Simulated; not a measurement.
An input:

```yaml
crystal:
  lattice:
    - [0.0, 2.65466643, 2.65466643]
    - [2.65466643, 0.0, 2.65466643]
    - [2.65466643, 2.65466643, 0.0]
  atoms:
    - { symbol: Na, position: [0.0, 0.0, 0.0] }
hamiltonian:
  xc: blyp
  pseudopotentials:
    kind: paw
    paw:
      Na: "pseudopotentials/Na.paw"
basis:
  ecutwfc: 420
  fft_grid_basis: typed
kpoints:
  mp_grid: { grid: [17, 17, 17], shift: [0, 0, 0] }
magnetization:
  spin_polarized: false
scf:
  occupations: { method: fermi_dirac, width: 0.1 }
```

Terminal output

```
Engine: dft, aarch64-unknown-linux-gnu
Pseudopotentials: kind: paw
Pseudopotential: Na, paw, valence charge 9, recommended cutoff 420 eV (normal) 
Functional definition: BLYP
  parameter beta = 0.0042
  parameter a = 0.04918
  parameter b = 0.132
  parameter c = 0.2533
  parameter d = 0.349
  exchange = b88_x(beta = beta)
  correlation = lyp_c(a = a, b = b, c = c, d = d)
Crystal: 1 atoms, lattice volume = 37.416 Å³
Basis set: ecut = 420 eV, 725 PW (Γ), exchange–correlation on 54×54×54 points (8 copies of the dense FFT grid, shifted against one another)
Bands: 9, of which v1, the nominal top of the filled ones, is band 5 counted from 1 (4 counted from 0)
Symmetry: 48 space group operations
Space group: Fm-3m (ITA 225), of the structure as read, at distance tolerance 3.3e-5 Å
k-points: 165 of 4913
Non-local potential: Na, projectors of the file, l = 0: 3, l = 1: 2, l = 2: 1
PAW form: soft (Blöchl's): semilocal exchange-correlation on the pseudo side does not see the compensation charge
PAW frozen core: Na, regenerated for the run's functional, and the local potential with it (the file was generated under x = pbe(κ = 0.804, μ = 0.2195149727645171), c = pbe(β = 0.06672455060314922))
PAW one-centre angular grid: Na, 110 points (default); XC on 96 Gauss nodes
Initial density: superposition of atomic densities (neutral atoms: chi_scale 0, normalization atom), corrected by the library's trained network
Initial wavefunctions: pseudopotential atomic-orbital guess
Functional: x = b88, c = lyp
SCF iter   1: F=—  HF=-1489.367985 eV  |F-HF|=—  |Δ(HF+E_count)|=         —  Δρ=1.05e-3  dr2=4.28e-4  ethr=1.77e-3  ⟨swp⟩=5.0  Hψ=9748  notcnv=0
SCF iter   2: F=—  HF=-1489.368144 eV  |F-HF|=—  |Δ(HF+E_count)|=   1.59e-4  Δρ=7.77e-4  dr2=2.55e-4  ethr=4.76e-6  ⟨swp⟩=2.4  Hψ=3490  notcnv=0
SCF iter   3: F=—  HF=-1489.368537 eV  |F-HF|=—  |Δ(HF+E_count)|=   3.93e-4  Δρ=3.87e-4  dr2=4.45e-5  ethr=2.84e-6  ⟨swp⟩=2.7  Hψ=2210  notcnv=0
SCF iter   4: F=—  HF=-1489.368564 eV  |F-HF|=—  |Δ(HF+E_count)|=   2.74e-5  Δρ=1.32e-4  dr2=4.20e-6  ethr=4.94e-7  ⟨swp⟩=2.0  Hψ=2105  notcnv=0
SCF iter   5: F=—  HF=-1489.368574 eV  |F-HF|=—  |Δ(HF+E_count)|=   9.76e-6  Δρ=5.38e-5  dr2=4.45e-7  ethr=4.67e-8  ⟨swp⟩=2.0  Hψ=2273  notcnv=0
SCF iter   6: F=-1489.368574 eV  HF=-1489.368574 eV  |F-HF|=8.44e-10  |Δ(HF+E_count)|=   8.59e-8  Δρ=8.11e-6  dr2=1.16e-8  ethr=1.11e-9  ⟨swp⟩=3.0  Hψ=3390  notcnv=0
SCF 1 converged in 6 iterations: F = -1489.368574 eV  dr2 = 1.16e-8
SCF converged after 6 iterations
Free energy (F): -1489.368574 eV
Harris-Foulkes:  -1489.368574 eV  (|F-HF|=8.44e-10)
Internal energy: -1489.352460 eV  (E = F + TS)
E sigma→0 (E₀):  -1489.360517 eV
Entropy (-TS):   -0.016115 eV (-16.115 meV/atom)
Fermi energy:    2.114984 eV
--- Per-component energies (eV) ---
  E_band       = -240.726810
  E_kinetic    = 119.972203
  E_local      = -1443.781322  (includes V_loc(G=0)·N_el)
  E_nonlocal   = 113.323842
  E_hartree    = 529.176958
  E_xc         = -37.736118
  E_vxc        = -48.567930  (∫ρ·V_xc dr)
  E_paw        = -266.701894  (= ΣΔE_a)
  E_vpaw       = -40.030596  (= ΣTr[D̂ρ^β])
  E_aug_tail   = -0.000023  (compensation charges beyond the density's cutoff)
  E_ewald      = -503.608608
  E_core_change = 0.002503  (= ΣΔE_core)
  E_smearing   = -0.016115  (= −TS)
  E_closure    = 0.000000  (closes the sum)
  Σ components = -1489.368574   (vs F -1489.368574, Δ=0.00e0)
```

Timing: the run behind this took 1.3 s (wall time) on 2 threads (processor not recorded). The program was a development build.
